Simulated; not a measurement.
Level of theory: DFT PBE, scalar-relativistic, plane waves, PAW. All cells share a 420 eV cutoff and Γ-centred k meshes spaced at most about 0.3 Å⁻¹ (about 0.25 or finer for metals, 2π included). Collinear spin in cells that started with moments and kept them past the coarse steps, no spin elsewhere.

Temperature and zero-point effects are left out. All come from trial cells, and lower structures may exist.

Question: Order these relaxed structures of Ir₃O by energy, lowest first, with the energy over the lowest of them.
A.

```xyz
4
Lattice="2.7521 0.0000 0.0000 -1.3760 2.3834 0.0000 0.0000 0.0000 7.8689" Properties=species:S:1:pos:R:3 pbc="T T T"
Ir    0.0000    1.5889    3.9345
Ir    0.0000    0.0000    6.1177
Ir    0.0000    0.0000    1.7512
O     0.0000    1.5889    0.0000
```

B.

```xyz
4
Lattice="-2.4743 2.4743 2.4743 2.4743 -2.4743 2.4743 2.4743 2.4743 -2.4743" Properties=species:S:1:pos:R:3 pbc="T T T"
Ir    2.4743    0.0000    0.0000
Ir    0.0000    2.4743    0.0000
Ir    0.0000    0.0000    2.4743
O     0.0000    0.0000    0.0000
```

C.

```xyz
4
Lattice="3.8399 0.0000 0.0000 0.0000 3.8399 0.0000 0.0000 0.0000 3.7689" Properties=species:S:1:pos:R:3 pbc="T T T"
Ir    1.9200    1.9200    0.0000
Ir    0.0000    1.9200    1.8845
Ir    1.9200    0.0000    1.8845
O     0.0000    0.0000    0.0000
```

D.

```xyz
4
Lattice="4.3802 0.0000 0.0000 -2.1901 3.7934 0.0000 0.0000 0.0000 3.7298" Properties=species:S:1:pos:R:3 pbc="T T T"
Ir    0.0000    0.0000    1.8649
Ir    0.0000    2.5289    0.0000
Ir    2.1901    1.2645    0.0000
O     0.0000    0.0000    0.0000
```

Answer: A (0 meV/atom), C (845 meV/atom), B (864 meV/atom), D (943 meV/atom). Forms: A P-6m2, no spin; C P4/mmm, moments up to 0.9 μB; B Im-3m, no spin; D P6/mmm, no spin. Counting Ir atoms around O (those within 1.25 times the shortest such distance or 1.15 times the sum of covalent radii; the shortest distance is added where it is long for a bond): A has O 6; C has O 12 from 2.7 Å; B has O 6 from 2.5 Å; D has O 2. Even the lowest lies +0.35 eV/atom against the elements.

These runs have no spin–orbit coupling, which can matter for Ir. In P-6m2, Im-3m, P6/mmm an odd number of electrons in the primitive cell allows no gap without spin; a larger cell or a magnetic state could open one. The magnetic state reached may not be the lowest. Cells relaxed within their symmetry can be saddle points. Some structure types and database cells were kept out of the candidates from the start, so a known form may be missing.

Time and hardware: 4 of the runs behind this (PBE cell relaxation; inputs of 4 atoms) needed 39 s to 9.7 min of wall time each, on one thread of Arm Neoverse V1. Launch command: `dft run input.yaml --threads 1 --pin off --max-ram 2560MiB --backend cpu --events-out ev --progress --plain --runs-dir out`. The hosts were shared, so the times are rough. The program was a development build.
